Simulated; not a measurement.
Notes on Mo3Se4

```
Mo Se
1.0
     4.81057    2.77134    3.75095
    -4.80648    2.78002    3.73933
     0.00956   -5.54986    3.74402
Mo Se
6 8
Cartesian
  -0.9931 -1.1640 4.4085
  1.4946 -0.1128 4.4967
  -0.7686 1.3772 4.4379
  1.0205 1.2546 6.8677
  -1.6051 0.0844 6.7746
  0.6110 -1.3382 6.7161
  1.1554 -2.6820 4.6774
  1.7065 2.3360 4.6492
  -2.9385 0.2008 4.8058
  -1.1353 2.6416 6.4941
  -1.7568 -2.5274 6.6007
  3.0758 -0.2803 6.5792
  -0.0479 -0.0009 2.3885
  0.0102 0.0111 8.8748
```

Single point with PBE, no spin polarisation. Cutoff 420 eV, PAW datasets, 3×3×3 (shifted by 0.5, 0, 0.5 steps) k mesh, fermi-dirac filling (width 0.1 eV).

**Question.** What happens at the Fermi level?

**Answer.** It is a metal on this mesh, though the bands barely overlap, with about 9.4 states/eV a cell as the mean within 0.25 eV of the Fermi level, mostly Mo d (66 %) and Se p (30 %).

**Question.** Give the Bader charges.

**Answer.** Bader charges in e: Mo +0.75 to +0.82, Se -0.63 to -0.52. In the mean Mo gives up most and Se takes most.

**Question.** Where is the largest force?

**Answer.** The largest is on Mo1: 3.08 eV/Å, components (1.32, -2.78, 0.18). It makes 148° with the line to a nearest neighbour, Se9 at 2.41 Å, pointing away from it.

**Question.** Describe some of the short contacts.

**Answer.** Mo–Se at 2.38 Å: least valence density 0.62 e/Å³ and ELF 0.35 there. Mo–Mo at 2.55 Å: least valence density 0.59 e/Å³ and ELF 0.44 there. These are pseudo-fields; inside the PAW spheres they differ from the all-electron ones.

Origin: a strained cell with displaced atoms, so it need not be a known compound. Caveats: many states at the Fermi level without spin polarisation, so a magnetic state may lie lower; the k mesh is coarse if the cell is a metal; atoms or cell far from equilibrium.

The run behind this (14 atoms in its input) took 1.8 min on 2 threads (processor not recorded). The program was a development build.
